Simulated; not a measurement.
Two states of Na₂LiCo

```
CELL_PARAMETERS angstrom
3.33393 0.00000 5.57520
-1.66696 2.88727 0.00000
3.33393 0.00000 -5.57520
ATOMIC_POSITIONS crystal
Co 0.00000 0.00000 0.00000
Co 0.50000 0.00000 0.50000
Na 0.29165 0.66670 0.04165
Na 0.79165 0.66670 0.54165
Na 0.20835 0.33330 0.45835
Na 0.70835 0.33330 0.95835
Li 0.25000 0.00000 0.75000
Li 0.75000 0.00000 0.25000
```

Method: PBE; PAW, plane waves to 420 eV, 6×6×6 Γ-centred mesh, fermi-dirac occupations (width 0.1 eV), atoms fixed.

State A: Co1 up, Co2 up (collinear spin). State B: Co1 up, Co2 down (collinear spin).

Problem. Compare the two self-consistent states.

Solution. State A is lower by 9.1 meV an atom at zero smearing; in free energy at this smearing B lies +8.4 meV an atom from A. So small a gap isn't resolved on this mesh where a state is a metal.

```tsv
state	free energy (meV/atom)	largest moment in a small sphere (μB)	net moment (μB/cell)	gap on mesh (eV)	pressure (GPa)	largest force (eV/Å)
A	0.0	1.15	2.25	metal	28.6	0.63
B	8.4	1.12	0.00	metal	28.8	0.62
```

Origin: a known structure type with other elements, at an estimated volume, so it need not be a known compound. Caveats: the k mesh is coarse if the cell is a metal; atoms or cell far from equilibrium.

Timing: of two timed runs behind this (inputs of 8 atoms), the shorter took 3.3 min of wall time and the longer 4.4 min, on one thread (processor not recorded). The program was a development build.
